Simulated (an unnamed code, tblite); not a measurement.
GePbS₂: GFN1-xTB, run from Python

These are simulated results from tblite 0.8.0, not measurements. The cell was built from a prototype and was relaxed with r2SCAN in plane waves (unnamed code). It may be hypothetical. All runs are without spin polarisation.

Space group P4/mmm (No. 123), tetragonal; conventional cell a = 4.050 Å, c = 5.734 Å, 23.51 Å³ an atom. Ge is surrounded by 6 S at 2.86–2.87 Å; S is surrounded by 4 Pb at 2.86 Å and 2 Ge at 2.87 Å; Pb is surrounded by 6 S at 2.86–2.87 Å; S is surrounded by 4 Ge at 2.86 Å and 2 Pb at 2.87 Å.

tblite solves periodic systems at the zone centre alone, so the script builds a cluster of 2×2×2 conventional cells (32 atoms), which folds in a coarse mesh of k points.

run.py reads:

```python
import json
from ase import Atoms
from ase.build import make_supercell
from ase.units import Bohr, GPa, Hartree
from tblite.interface import Calculator

atoms = Atoms(['Ge', 'S', 'Pb', 'S'],
              cell=[[4.04996064, 0.0, 0.0], [0.0, 4.04996064, 0.0], [0.0, 0.0, 5.73415805]],
              scaled_positions=[[0.0, 0.0, 0.0], [0.0, 0.0, 0.5], [0.5, 0.5, 0.5], [0.5, 0.5, 0.0]],
              pbc=True)
cluster = make_supercell(atoms, [[2, 0, 0], [0, 2, 0], [0, 0, 2]])
calc = Calculator('GFN1-xTB', cluster.numbers, cluster.positions / Bohr, lattice=cluster.cell[:] / Bohr, periodic=cluster.pbc)
calc.set('temperature', 0.02 / Hartree)
calc.set('max-iter', 150)
res = calc.singlepoint()
levels = res.get('orbital-energies') * Hartree
nv = round(res.get('orbital-occupations').sum() / 2)
cells = len(cluster) // len(atoms)
out = {'energy_per_cell': res.get('energy') * Hartree / cells, 'homo': levels[nv - 1], 'lumo': levels[nv],
       'stress': (-res.get('virial') * Hartree / cluster.get_volume() / GPa).tolist(), 'charges': res.get('charges')[:len(atoms)].tolist(), 'electrons': 2 * nv / cells}
json.dump(out, open('results.json', 'w'))
for key, value in out.items():
    print(key, value)
```

Command: `python run.py`.

Output:

```
------------------------------------------------------------
  cycle        total energy    energy error   density error
------------------------------------------------------------
      1     -80.36478932376  -8.0114514E+01   8.2032370E-01
      2     -74.89900717735   5.4657821E+00   1.4695378E+00
      3     -86.04493947891  -1.1145932E+01   1.3772230E-01
      4     -85.92404677275   1.2089271E-01   1.4744482E-01
      5     -86.08208490415  -1.5803813E-01   7.2159995E-02
      6     -86.14242411734  -6.0339213E-02   1.3244180E-02
      7     -86.03040375911   1.1202036E-01   5.6242630E-02
      8     -86.13696051955  -1.0655676E-01   1.7993802E-02
      9     -86.14285939054  -5.8988710E-03   8.9457947E-03
     10     -86.14300525142  -1.4586088E-04   6.7089444E-03
     11     -86.14344690304  -4.4165162E-04   1.2089811E-03
     12     -86.14345678940  -9.8863570E-06   1.0247982E-03
     13     -86.14346283315  -6.0437482E-06   8.2426309E-04
     14     -86.14346700927  -4.1761186E-06   1.3299860E-04
     15     -86.14346732935  -3.2008219E-07   1.0827130E-04
     16     -86.14346743944  -1.1008726E-07   5.6430726E-05
     17     -86.14346747466  -3.5226762E-08   1.7169733E-05
------------------------------------------------------------

energy_per_cell -293.01039336632215
homo -9.71775035275999
lumo -9.587827160359332
stress [[-7.5687556915499465, -7.5986169760854946e-06, -8.379123236324029e-06], [-7.598616976031126e-06, -7.568755691552312, -8.379123214645081e-06], [-8.37912323629247e-06, -8.379123214658258e-06, -11.559952020695066]]
charges [-0.07054223691600159, -0.29382703221166057, 0.5925385837602917, -0.22791694750841615]
electrons 20.0
```

The cycle table is in hartree for the whole cluster, and the lines after it are in eV (the energy for one cell). The printed stress is in GPa and positive in compression, and the pressure is its mean diagonal.

GFN1-xTB gives a gap of 0.13 eV. On the same cell, plane-wave PBE (unnamed code, 6×6×4 k points and the special points) gives no gap (an overlap of 0.01 eV at the points read) and r2SCAN a gap of 0.10 eV; on shared hosts these took about 5 and 13 core-seconds on the 4-atom cell. Spin-orbit coupling, left out in all these runs, can cut or reorder the gap by tenths of an eV, up to about 1 eV with Pb or Bi. xTB was fitted to molecules, so gaps, charges and pressures of solids can be far off, and the gap also depends on the size of the cluster.

The same script was run on cells scaled at fixed shape and fractional coordinates:

```json
{"volume (Å³/atom)": "20.69", "energy (meV/atom)": "-65.4", "pressure (GPa, positive in compression)": "1.55", "gap (eV)": "0.32"}
{"volume (Å³/atom)": "22.10", "energy (meV/atom)": "-54.7", "pressure (GPa, positive in compression)": "-3.06", "gap (eV)": "0.23"}
{"volume (Å³/atom)": "23.51", "energy (meV/atom)": "0.0", "pressure (GPa, positive in compression)": "-8.90", "gap (eV)": "0.13"}
{"volume (Å³/atom)": "24.92", "energy (meV/atom)": "86.4", "pressure (GPa, positive in compression)": "-10.63", "gap (eV)": "0.05"}
{"volume (Å³/atom)": "26.33", "energy (meV/atom)": "193.3", "pressure (GPa, positive in compression)": "-13.33", "gap (eV)": "0.01"}
```

A Birch-Murnaghan fit puts the minimum at 21.11 Å³/atom, 10.2 % below the given cell, with a bulk modulus of 96.8 GPa at fixed shape.

xTB was fitted mostly to molecules, and a small cluster samples few k points, so gaps, pressures and kinks along a curve can be far from a solid's.

Spin-orbit coupling is left out; in compounds of Pb, Bi, Tl or Hg it can lower a gap by up to about 1 eV, split its edges or invert the bands.
